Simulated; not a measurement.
**NiAs-type LaSb**

Level of theory: DFT, PBE, scalar-relativistic, no spin polarisation; plane waves to 420 eV with PAW datasets, 8×8×4 k-mesh, Gaussian smearing of 0.05 eV. The datasets are the program's generated set soft_2.

Space group P6_3/mmc (No. 194). a = 4.572 Å, b = 4.572 Å, c = 8.037 Å, α = 90.00°, β = 90.00°, γ = 120.00°
```
atom  site  symmetry       x       y       z
  La    2a      -3m.  0.0000  0.0000  0.0000
  Sb    2c      -6m2  0.3333  0.6667  0.2500
```

This is a trial structure; measured cells of the compound in the Crystallography Open Database are in space group Fm-3m (rock salt).

The cell above was scaled in volume, and shape and atoms were relaxed at each volume within its symmetry. Energies are counted from the cell above.

Cell and atoms are those of this level's equilibrium.

| V (Å³/atom) | ΔE (meV/atom) | P (GPa) |
| --- | --- | --- |
| 34.38 | 18.6 | 3.1 |
| 34.92 | 9.6 | 2.2 |
| 35.65 | 2.3 | 1.0 |
| 36.38 | 0.0 | 0.0 |
| 37.11 | 2.2 | -0.9 |
| 37.83 | 8.4 | -1.8 |
| 38.93 | 24.4 | -2.9 |
| 40.02 | 47.5 | -3.9 |

(1) What do the points give for the equilibrium volume, the bulk modulus and its pressure derivative (third-order Birch–Murnaghan)?

Answer:

(1) V0 = 36.38 Å³/atom, B0 = 49 GPa, B0′ = 4.1.

B0·V0 = 49.2 GPa × 36.38 Å³ = 11.18 eV/atom sets the scale: near the minimum ΔE ≈ ½ B0 V0 x², with x = V/V0 − 1, and a pressure of 0.5 GPa squeezes the volume by about 1 %. At the ends of the curve: x = −5.5 % predicts 16.9 meV/atom and the run gives 18.6; x = +10.0 % predicts 55.9 meV/atom and the run gives 47.5. The curve is steeper than the parabola on the compressed side and flatter on the expanded side: the bulk modulus rises with pressure.

For elements this heavy, spin–orbit coupling would shift levels and gaps; it isn't included here. The run is a metal.

Wall-clock times with 4 atoms in the input, where recorded: PBE fixed-volume relaxation (7 runs), 11 to 18 s each; PBE single point, 37 s. They ran on 2 threads of Arm Neoverse V2. Launch command: `dft run input.yaml --threads 2 --pin off --max-ram 2662MiB --backend cpu --events-out ev --progress --plain --runs-dir out`. This isn't a like-for-like benchmark. The hosts were shared with other jobs. The program was a development build.
